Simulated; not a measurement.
# Al (P6/mmm): notebook

Runs on Al. Level: r2SCAN. Tasks: relaxation of cell and atoms.

Program: an electronic-structure code. These are calculated values, not measurements. Logs are shortened: lines on timing, memory, paths and dates and some standing lists are left out, and cuts for length are marked.

## (1) The crystal as given

Symmetry: P6/mmm, No. 191, hexagonal system. The conventional cell has a = 4.547 Å, b = 4.547 Å, c = 2.754 Å, α = 90.00°, β = 90.00°, γ = 120.00°. Al (site symmetry -6m2) has 5 Al at 2.63 to 2.75 Å as nearest neighbours.

The cell was built by a generator and needn't be a form met in nature.

## (2) Relaxation of cell and atoms, r2SCAN, target pressure 20 GPa, at which the enthalpy is minimised

The input, input.yaml:

```yaml
crystal:
  lattice:
    - [4.54673, 0.0, 0.0]
    - [-2.27337, 3.93758, 0.0]
    - [0.0, 0.0, 2.75393]
  atoms:
    - { symbol: Al, position: [0.33333, 0.66667, 0.5] }
    - { symbol: Al, position: [0.66667, 0.33333, 0.5] }
hamiltonian:
  xc: r2scan
  pseudopotentials: { kind: paw }
kpoints:
  mp_grid: { grid: [7, 7, 10] }
scf:
  occupations: { method: fermi_dirac, width: 0.05 }
output:
  forces: true
  stress: true
  eigenvalues: true
relax:
  f_tol: 0.01
  max_steps: 40
  cell: { stress_tol: 0.05, p_target: 20.0 }
```

Potentials or basis: built-in PAW.

On the command line:

```console
$ dft run input.yaml --threads 2 --pin off --max-ram 5632MiB --backend cpu --events-out ev --progress --plain --runs-dir out
```

The log of the run:

```text
Warning: the atoms were moved onto the symmetric positions of the space group found under crystal.symmetry.tolerance 1.0e-5 (fractional; no operation is sought that the atoms, as they stand in a round, miss by more than twice it, and no atom is moved by as much as it), and the run uses the moved positions. Before a round's move an operation carried an atom to 4.55e-5 Å from where it should land, the largest such distance. Atom 0 (counting from 0) moved farthest, by 2.63e-5 Å; the longest move in fractions of the cell, of whichever atom, is 0.47 of the tolerance, in 1 round. To run the atoms as typed, lower crystal.symmetry.tolerance until the operations that they miss are no longer found, or set crystal.symmetry.detect: false (a key that needs symmetry detection or time reversal refuses this as the deck is read). The positions used, in the order of the run's atom list: position: [0.3333333333333333, 0.6666666666666666, 0.5]; position: [0.6666666666666666, 0.3333333333333333, 0.5]; The lattice was moved too: crystal.lattice keeps the space group found at crystal.symmetry.tolerance 1.0e-5 only nearly: the operation that it misses by the most changes a squared length by the fraction 2.89e-6. The run uses the lattice that is a stretch of the typed one, with no rotation, onto the one that keeps every operation to a double's rounding (on a very oblique basis the stretch itself rounds by more); the deck's lattice vector that moved farthest moved by 3.59e-6 Å. To run the lattice as typed, set crystal.symmetry.tolerance under 3.50e-7, the least fraction by which an operation that the lattice misses changes a squared length (the same key also sets how far an atom may lie from its image, so lowering it can lose operations that the atoms keep only within it), or set crystal.symmetry.detect: false, as for the atoms. crystal.lattice made exact, in Å and degrees: [[4.5467278729571, 2.886751345814496e-6, 0.0], [-2.27336643647855, 3.9375803986999625, 0.0], [0.0, 0.0, 2.75393]]. Pasted over the deck's crystal.lattice, beside positions in fractional coordinates, it runs the same cell (given as lengths and angles, that cell in the form's own orientation, a rigid turn of the misfit's size from the one run here, for which a checkpoint.post_process_only pass over this run's state can be refused: where this run relaxes nothing, give such a pass this deck's own crystal.lattice, as typed; behind a relaxation, as crystal.lattice, the state's own cell, identity.cell in its checkpoint.json), and a matrix so pasted ends this notice, except on a very skew basis of the lattice, where the rounding of the pasted numbers themselves can read as a misfit: the cell is then moved again, and that move is told again. The lattice as run is in this notice's lattice.as_run_ang field (Run.prep()["deck_notices"] in Python, the deck_notice line of an events file, deck_notices of dft run --dry-run=json, or deck_notices in record.json in the deck's checkpoint.write directory).
Warning: RAYON_NUM_THREADS=2 ignored (pool sized by the plan → 2); use --threads N
Engine: dft, aarch64-unknown-linux-gnu
Pseudopotentials: kind: paw
Pseudopotential: Al, paw, valence charge 3, recommended cutoff 500 eV (meta_gga), Al.paw
Functional definition: r2SCAN
  parameter k0 = 0.174
  parameter k1 = 0.065
  parameter a1 = 4.9479
  exchange = r2scan_x(k0 = k0, k1 = k1, a1 = a1)
  correlation = r2scan_c
Crystal: 2 atoms, lattice volume = 49.304 Å³
Basis set: ecut = 500 eV, 1253 PW (Γ), exchange–correlation on 144×144×96 points (64 copies of the dense FFT grid, shifted against one another)
Bands: 7, of which v1, the nominal top of the filled ones, is band 3 counted from 1 (2 counted from 0)
Symmetry: 24 space group operations
Space group: P6/mmm (ITA 191), of the structure as read, at distance tolerance 3.7e-5 Å
k-points: 48 of 490
Non-local potential: Al, projectors of the file, l = 0: 2, l = 1: 2, l = 2: 1
PAW form: soft (Blöchl's): semilocal exchange-correlation on the pseudo side does not see the compensation charge
PAW frozen core: Al, regenerated for the run's functional (the file was generated under x = pbe(κ = 0.804, μ = 0.2195149727645171), c = pbe(β = 0.06672455060314922))
PAW one-centre angular grid: Al, 302 points (default); XC on 160 Gauss nodes
Initial density: superposition of atomic densities (neutral atoms: chi_scale 0, normalization atom), corrected by the library's trained network
Initial wavefunctions: pseudopotential atomic-orbital guess
Functional: x = r2scan, c = r2scan; τ floored in thin density (d = 2e-4 eV/Å³)
SCF iter   1: F=—  HF=-1079.732294 eV  |F-HF|=—  |Δ(HF+E_count)|=         —  Δρ=3.05e-3  dr2=6.62e-3  dr2_τ=5.07e-3  ethr=1.77e-3  ⟨swp⟩=5.6  Hψ=3128  notcnv=0
preconditioner: auto → none  [metal: Δε(μ)=0.129 eV  Ē_g=7.827 eV  σ=0.050 eV  W_gap=0.50  n_scr=6 (ndim 8)  ℏωp=13.0 eV  f_vac=0.000  D(μ)=0.48/eV (n_scr^D=0)  sad-step TF]
SCF iter   2: F=—  HF=-1079.745141 eV  |F-HF|=—  |Δ(HF+E_count)|=   1.28e-2  Δρ=2.19e-3  dr2=3.32e-3  dr2_τ=6.40e-6  ethr=1.10e-4  ⟨swp⟩=2.9  Hψ=1046  notcnv=0  defer=3
SCF iter   3: F=—  HF=-1079.744487 eV  |F-HF|=—  |Δ(HF+E_count)|=   6.54e-4  Δρ=2.94e-4  dr2=3.89e-5  dr2_τ=6.84e-7  ethr=5.54e-5  ⟨swp⟩=2.3  Hψ=443  notcnv=0  defer=3
SCF iter   4: F=—  HF=-1079.744564 eV  |F-HF|=—  |Δ(HF+E_count)|=   7.70e-5  Δρ=5.30e-5  dr2=1.22e-6  dr2_τ=1.70e-8  ethr=6.49e-7  ⟨swp⟩=2.0  Hψ=476  notcnv=0  defer=3
iter 5 did not close the SCF: its close was put off for the readings that it lacked (scf_convergence_deferred on its scf_iter line)
SCF iter   5: F=-1079.744567 eV  HF=-1079.744567 eV  |F-HF|=1.14e-8  |Δ(HF+E_count)|=   3.47e-6  Δρ=5.91e-6  dr2=2.37e-8  dr2_τ=4.45e-11  ethr=2.04e-8  ⟨swp⟩=2.0  Hψ=479  notcnv=0  defer=3
SCF iter   6: F=-1079.744567 eV  HF=-1079.744567 eV  |F-HF|=2.65e-10  |Δ(HF+E_count)|=   1.48e-8  Δρ=1.18e-6  dr2=7.06e-10  dr2_τ=3.40e-12  ethr=3.95e-10  ⟨swp⟩=2.2  Hψ=1170  notcnv=0
SCF 1 converged in 6 iterations: F = -1079.744567 eV  dr2 = 7.06e-10
relax step   1: F+E_penalty+E_count = -1079.74456701 eV  Δ(F+E_penalty+E_count) = +0.000e0 eV  max|allowed force component| = 1.156e-16 eV/Å  Δτ_max = 0.0000 Å  P = -0.869 GPa  Ω = 49.304 Å³  (6 SCF iters, dr2 threshold 1.00e-7 eV, accepted)
Crystal: 2 atoms, lattice volume = 42.866 Å³
Basis set: ecut = 500 eV, 1095 PW (Γ), exchange–correlation on 144×144×96 points (64 copies of the dense FFT grid, shifted against one another)
Initial density: handed on by an earlier stage of this run
Initial wavefunctions: those handed on with the density
iter 1 solved again at ethr=1.07e-4 eV; its pass at ethr=3.10e-3 eV (dr2=6.43e-3 eV) is discarded
SCF iter   1: F=—  HF=-1079.611180 eV  |F-HF|=—  |Δ(HF+E_count)|=         —  Δρ=3.24e-3  dr2=6.88e-3  dr2_τ=1.68e-3  ethr=1.07e-4  ⟨swp⟩=1.0  Hψ=3499  notcnv=0
preconditioner: auto → none  [insulator: Δε(μ)=0.122 eV  Ē_g=8.393 eV  σ=0.050 eV  W_gap=0.54  n_scr=6 (ndim 8)  ℏωp=13.9 eV  f_vac=0.000  D(μ)=0.44/eV (n_scr^D=0)  ε∞_Penn≈3.7]
SCF iter   2: F=—  HF=-1079.631195 eV  |F-HF|=—  |Δ(HF+E_count)|=   2.00e-2  Δρ=1.87e-3  dr2=2.18e-3  dr2_τ=1.04e-5  ethr=1.07e-4  ⟨swp⟩=2.0  Hψ=674  notcnv=0
[... 24 lines left out ...]
SCF iter   3: F=—  HF=-1079.218635 eV  |F-HF|=—  |Δ(HF+E_count)|=   7.20e-6  Δρ=1.27e-4  dr2=1.34e-5  dr2_τ=3.03e-8  ethr=2.13e-6  ⟨swp⟩=2.1  Hψ=477  notcnv=0
SCF iter   4: F=—  HF=-1079.218632 eV  |F-HF|=—  |Δ(HF+E_count)|=   2.53e-6  Δρ=4.40e-5  dr2=1.49e-6  dr2_τ=2.08e-9  ethr=2.23e-7  ⟨swp⟩=1.1  Hψ=341  notcnv=0
SCF iter   5: F=-1079.218632 eV  HF=-1079.218632 eV  |F-HF|=1.48e-9  |Δ(HF+E_count)|=   2.44e-7  Δρ=3.18e-6  dr2=7.20e-9  dr2_τ=5.04e-11  ethr=3.33e-9  ⟨swp⟩=3.0  Hψ=1174  notcnv=0
SCF 4 converged in 5 iterations: F = -1079.218632 eV  dr2 = 7.20e-9
relax step   4: F+E_penalty+E_count = -1079.21863215 eV  Δ(F+E_penalty+E_count) = -1.249e-1 eV  max|allowed force component| = 9.021e-17 eV/Å  Δτ_max = 0.0000 Å  P = +19.614 GPa  Ω = 37.793 Å³  energy of the carried Pulay correction = +3.136e-4 eV  (5 SCF iters, dr2 threshold 2.00e-7 eV, accepted)
Crystal: 2 atoms, lattice volume = 37.684 Å³
iter 1 solved again at ethr=2.79e-7 eV; its pass at ethr=3.10e-3 eV (dr2=1.67e-5 eV) is discarded
SCF iter   1: F=—  HF=-1079.205294 eV  |F-HF|=—  |Δ(HF+E_count)|=         —  Δρ=2.07e-4  dr2=1.71e-5  dr2_τ=1.32e-6  ethr=2.79e-7  ⟨swp⟩=2.4  Hψ=3119  notcnv=0
preconditioner: auto → none  [metal: Δε(μ)=0.144 eV  Ē_g=8.951 eV  σ=0.050 eV  W_gap=0.47  n_scr=6 (ndim 8)  ℏωp=14.8 eV  f_vac=0.000  D(μ)=0.52/eV (n_scr^D=0)]
SCF iter   2: F=—  HF=-1079.205310 eV  |F-HF|=—  |Δ(HF+E_count)|=   1.63e-5  Δρ=9.93e-5  dr2=4.08e-6  dr2_τ=1.65e-8  ethr=2.79e-7  ⟨swp⟩=2.0  Hψ=469  notcnv=0
SCF iter   3: F=-1079.205310 eV  HF=-1079.205310 eV  |F-HF|=2.68e-8  |Δ(HF+E_count)|=   3.20e-7  Δρ=1.04e-5  dr2=8.53e-8  dr2_τ=2.43e-10  ethr=3.33e-9  ⟨swp⟩=3.4  Hψ=1263  notcnv=0
SCF 5 converged in 3 iterations: F = -1079.205310 eV  dr2 = 8.53e-8
relax step   5: F+E_penalty+E_count = -1079.20530974 eV  Δ(F+E_penalty+E_count) = +1.332e-2 eV  max|allowed force component| = 6.476e-17 eV/Å  Δτ_max = 0.0000 Å  P = +19.976 GPa  Ω = 37.684 Å³  energy of the carried Pulay correction = +3.170e-4 eV  (3 SCF iters, dr2 threshold 2.00e-7 eV, accepted)
Basis set: ecut = 500 eV, 951 PW (Γ), exchange–correlation on 128×128×80 points (64 copies of the dense FFT grid, shifted against one another)
Initial wavefunctions: pseudopotential atomic-orbital guess (no wavefunctions were taken with the density)
iter 1 solved again at ethr=1.76e-8 eV; its pass at ethr=3.10e-3 eV (dr2=1.06e-6 eV) is discarded
SCF iter   1: F=—  HF=-1079.204739 eV  |F-HF|=—  |Δ(HF+E_count)|=         —  Δρ=7.19e-5  dr2=2.43e-7  dr2_τ=5.97e-7  ethr=1.76e-8  ⟨swp⟩=3.4  Hψ=4135  notcnv=0
preconditioner: auto → none  [metal: Δε(μ)=0.145 eV  Ē_g=8.950 eV  σ=0.050 eV  W_gap=0.48  n_scr=6 (ndim 8)  ℏωp=14.8 eV  f_vac=0.000  D(μ)=0.52/eV (n_scr^D=0)]
SCF iter   2: F=—  HF=-1079.204745 eV  |F-HF|=—  |Δ(HF+E_count)|=   6.35e-6  Δρ=3.68e-5  dr2=5.81e-8  dr2_τ=2.21e-8  ethr=4.05e-9  ⟨swp⟩=2.0  Hψ=479  notcnv=0
SCF iter   3: F=—  HF=-1079.204747 eV  |F-HF|=—  |Δ(HF+E_count)|=   1.78e-6  Δρ=1.94e-6  dr2=4.03e-10  dr2_τ=5.33e-11  ethr=9.68e-10  ⟨swp⟩=2.0  Hψ=483  notcnv=0
SCF iter   4: F=-1079.204747 eV  HF=-1079.204747 eV  |F-HF|=6.64e-11  |Δ(HF+E_count)|=   6.58e-9  Δρ=1.40e-7  dr2=6.84e-12  dr2_τ=8.65e-13  ethr=1.00e-12  ⟨swp⟩=6.9  Hψ=1512  notcnv=0
SCF 6 converged in 4 iterations: F = -1079.204747 eV  dr2 = 6.84e-12
relax step   6: F+E_penalty+E_count = -1079.20474711 eV  Δ(F+E_penalty+E_count) = +5.626e-4 eV  max|allowed force component| = 6.476e-17 eV/Å  Δτ_max = 0.0000 Å  P = +19.977 GPa  Ω = 37.684 Å³  stress off target by 3.67e-2 GPa  SCF on the basis re-selected at this cell (its energy is not comparable with the rows above)  (4 SCF iters)
basis re-selected at this cell: Δ(F+E_penalty+E_count) = +5.626e-4 eV, ΔP = +0.000 GPa vs the last step (what re-selecting the basis moved, of the pressure what is left beyond the Pulay correction that the steps carried, after the strain that the cell walked since its last selection, with what the two solves' SCF thresholds leave and, on support functions, any second-order correction that the steps lacked; it is no measure of the basis error at this ecutwfc). The dense FFT grid was sized anew with the basis: this SCF ran on 32×32×20 points, the steps before it on 36×36×24, so part of this shift can come from that change (see relax.cell in the input reference). This SCF's stress stands 3.67e-2 GPa from its target on what of the cell is left free (relax.cell.stress_tol is 5.00e-2 GPa) and its largest allowed force component is 6.48e-17 eV/Å (relax.f_tol is 1.00e-2 eV/Å): within both
SCF converged after 4 iterations
Free energy (F): -1079.204747 eV
Harris-Foulkes:  -1079.204747 eV  (|F-HF|=6.64e-11)
Internal energy: -1079.200356 eV  (E = F + TS)
E sigma→0 (E₀):  -1079.202551 eV
Entropy (-TS):   -0.004391 eV (-2.196 meV/atom)
Fermi energy:    6.156995 eV
--- Per-component energies (eV) ---
  E_band       = 10.288203
  E_kinetic    = 47.870235
  E_local      = -2.408519  (includes V_loc(G=0)·N_el)
  E_nonlocal   = 22.681690
  E_hartree    = 4.871498
  E_xc         = -73.525999
  E_vxc        = -61.981536  (∫ρ·V_xc dr)
  E_paw        = -947.422836  (= ΣΔE_a)
  E_vpaw       = -7.973620  (= ΣTr[D̂ρ^β])
  E_aug_tail   = -0.000002  (compensation charges beyond the density's cutoff)
  E_vtau       = 2.356959  (kinetic-family band-sum trace: ∫τ·v_τ [+ j·A + Jᵃ·Aᵃ] dr)
  E_ewald      = -131.146207
  E_core_change = -0.120216  (= ΣΔE_core)
  E_smearing   = -0.004391  (= −TS)
  E_closure    = -0.000000  (closes the sum)
  Σ components = -1079.204747   (vs F -1079.204747, Δ=0.00e0)
--- Forces (eV/Å), atoms counted from 1 ---
  atom   1  Al    -0.00000000     0.00000000    -0.00000000
  atom   2  Al     0.00000000    -0.00000000     0.00000000
  max |Σ_I F_I| component: 4.63e-17 eV/Å
--- Stress (GPa, compression-positive) ---
       19.983644       0.000000       0.000000
        0.000000      19.983644      -0.000000
        0.000000      -0.000000      19.963349
  P = ⅓ Tr σ = 19.9769 GPa (199.769 kbar)
--- Band table (eV; the first three rows and the last of 48) ---
  k-point 0: bands = ["-4.7140", "4.8633", "4.8633", "6.7317", "8.2944", "8.2944", "12.2717"]
  k-point 1: bands = ["-4.4663", "5.0837", "5.0837", "6.9458", "8.5262", "8.5262", "12.0037"]
  k-point 2: bands = ["-3.7266", "5.7428", "5.7428", "7.5616", "9.2182", "9.2182", "9.8644"]
  k-point 47: bands = ["3.4362", "3.8803", "4.5860", "5.0973", "6.6225", "8.5758", "14.7443"]
--- Relaxed structure (5 steps of the walk, 5 accepted, 1 SCFs on fresh bases) ---
  F+E_penalty+E_count = -1079.20474711 eV   max|allowed force component| = 6.476e-17 eV/Å   (the final SCF, on the basis selected at the relaxed cell)
  cell:  # Å, volume = 37.6840 Å³
    - [4.163909857638884, 2.643697340393834e-6, -1.4544423988211387e-17]
    - [-2.0819572183284984, 3.606050393935049, 7.272219991298616e-18]
    - [-8.809483803085947e-18, -7.714331423058709e-34, 2.5097082735698377]
  atoms:
    - { symbol: Al, position: [0.3333333333333333, 0.6666666666666667, 0.5] }
    - { symbol: Al, position: [0.6666666666666666, 0.3333333333333334, 0.5] }
```

It took 9.4 s on 2 threads of Arm Neoverse V2, shared host; peak memory 0.43 GiB.

Results:

* Free energy: -1079.2047 eV
* Relaxed volume: 18.84 Å³/atom
* Relaxed cell: a = 4.164 Å, b = 4.164 Å, c = 2.510 Å, α = 90.00°, β = 90.00°, γ = 120.00°
* Space group after relaxing (to 0.05 Å): P6/mmm (No. 191)
* Energy change on relaxing (the enthalpy is what falls): +269.9 meV/atom
* Ionic steps: 6
* Pressure after relaxing: 20.0 GPa
* Band gap on the k mesh: none (metal or under the smearing width)

The path:
```csv
step,energy change (eV),largest force (eV/Å),volume (Å³)
1,0.0000,0.0000,49.30
2,0.1135,0.0000,42.87
3,0.6509,0.0000,36.85
4,0.5259,0.0000,37.79
5,0.5393,0.0000,37.68
6,0.5398,0.0000,37.68
```

Final structure:
```
Al
1.0
     4.16391    0.00000    0.00000
    -2.08196    3.60605    0.00000
     0.00000    0.00000    2.50971
Al
2
Direct
  0.33333 0.66667 0.50000
  0.66667 0.33333 0.50000
```

Caveat: the volume moved by over 15 %; the plane-wave basis is chosen anew once the cell has moved, so the energies of steps on either side of that aren't comparable; the PAW data sets come from PBE, with cores solved anew for the run's functional, which leaves a small shift of forces and pressure.

## (3) Relaxation of cell and atoms, r2SCAN, target pressure 30 GPa, at which the enthalpy is minimised

input.yaml, as its differences from that of step 2:

```diff
@@ -19,2 +19,6 @@
   eigenvalues: true
+  write_density: true
+  write_potential: true
+  elf: true
+  volumetric_format: npy
 relax:
@@ -22,2 +26,2 @@
   max_steps: 40
-  cell: { stress_tol: 0.05, p_target: 20.0 }
+  cell: { stress_tol: 0.05, p_target: 30.0 }
```

Potentials or basis: built-in PAW.

On the command line:

```console
$ dft run input.yaml --threads 2 --pin off --max-ram 5632MiB --backend cpu --events-out ev --progress --plain --runs-dir out
```

It took 12 s on 2 threads of Arm Neoverse V2, shared host; peak memory 0.44 GiB.

It converged, with:

| Item | Value |
| --- | --- |
| Free energy | -1078.7751 eV |
| Relaxed volume | 17.45 Å³/atom |
| Relaxed cell | a = 4.064 Å, b = 4.064 Å, c = 2.440 Å, α = 90.00°, β = 90.00°, γ = 120.00° |
| Space group after relaxing (to 0.05 Å) | P6/mmm (No. 191) |
| Energy change on relaxing (the enthalpy is what falls) | +484.7 meV/atom |
| Ionic steps | 7 |
| Pressure after relaxing | 30.0 GPa |
| Band gap on the k mesh | none (metal or under the smearing width) |

The path:
| step | energy change (eV) | largest force (eV/Å) | volume (Å³) |
| --- | --- | --- | --- |
| 1 | 0.0000 | 0.0000 | 49.30 |
| 2 | 0.1195 | 0.0000 | 42.74 |
| 3 | 0.6889 | 0.0000 | 36.59 |
| 4 | 1.0290 | 0.0000 | 34.59 |
| 5 | 0.9672 | 0.0000 | 34.91 |
| 6 | 0.9688 | 0.0000 | 34.90 |
| 7 | 0.9695 | 0.0000 | 34.90 |

Final structure:
```
Al
1.0
     4.06409    0.00000    0.00000
    -2.03205    3.51961    0.00000
     0.00000    0.00000    2.44007
Al
2
Direct
  0.33333 0.66667 0.50000
  0.66667 0.33333 0.50000
```

Levels at points of the mesh, in eV from the Fermi level:
```tsv
k point	band 1	band 2	band 3	band 4	band 5	band 6	band 7
(0.00, 0.00, 0.00)	-11.42	-1.44	-1.44	0.79	1.99	1.99	6.12
(0.00, 0.00, -0.50)	-5.26	-4.84	3.57	3.57	4.01	5.47	5.47
```

Caveat: the volume moved by over 15 %; the plane-wave basis is chosen anew once the cell has moved, so the energies of steps on either side of that aren't comparable; the PAW data sets come from PBE, with cores solved anew for the run's functional, which leaves a small shift of forces and pressure.
